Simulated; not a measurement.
**Electric field gradients in Ta₅Si₃**

The cell is a structure deposited in the COD, ions relaxed with PBE at fixed cell.

Space group I4/mcm (No. 140); a = 6.5170, c = 11.8730 Å.

```csv
site,Wyckoff,site symmetry,x,y,z
Ta1,16l,..m,0.1646,0.6646,0.1503
Ta9,4c,4/m..,0.0000,0.0000,0.0000
Si11,4a,422,0.0000,0.0000,0.2500
Si13,8h,m.2m,0.8699,0.3699,0.5000
```

One atom of each set is listed; the run and its k-mesh use a cell of 16 atoms with edges of 7.52, 7.52, 7.52 Å.

Level of theory: DFT, PBE, plane waves and PAW, with spin–orbit coupling, 420 eV cutoff, Γ-centred 8×8×8 k-points, Fermi–Dirac smearing 0.05 eV.

Conventions: |V_zz| ≥ |V_yy| ≥ |V_xx|, η = (V_xx − V_yy)/V_zz, C_Q = eQV_zz/h.

¹⁸¹Ta: I = 7/2, Q = 3170 mb. Nuclear quadrupole moments: year-2017 set (Pyykkö).

| site | atoms | first shell | V_zz (10²¹ V/m²) | η | C_Q (MHz) |
| --- | --- | --- | --- | --- | --- |
| Ta1 | 8 | 5 Si at 2.60–2.71 Å, 6 Ta at 2.84–3.19 Å; also 5 Ta at 3.44–3.57 Å | -9.55 | 0.77 | -732 |
| Ta9 | 2 | 6 Si at 2.56–2.97 Å, 8 Ta at 3.02 Å | 12.74 | 0.00 | 976 |
| Si11 | 2 | 10 Ta at 2.71–2.97 Å | 1.97 | 0.00 | – |
| Si13 | 4 | 1 Si at 2.40 Å, 8 Ta at 2.56–2.63 Å | 2.26 | 0.65 | – |

An axis of threefold or higher order runs through Ta9 and Si11, so V_zz lies along it and η is zero. At Si13 V_zz points along its shortest bond, to Si (within 1°).

Si has no stable isotope with a ground-state quadrupole moment in the table, so no C_Q is given.

With no gap above 0.1 eV, as in a metal, the gradients converge slowly in k; expect changes of a tenth or more on a denser mesh. With these PAW files V_zz is typically within 2 to 3 % of all-electron values, but misses above 10 % occur on Ta.

The run behind this (16 atoms in its input) took 3.1 min of wall time on 4 threads of Intel Xeon Platinum 8488C (Sapphire Rapids), with a peak memory of 5.4 GiB. Launch command: `dft run input.yaml --threads 4 --pin off --max-ram 8192MiB --backend cpu --events-out ev --progress --plain --runs-dir out`. The host was shared, so the time is rough. The program was a development build.
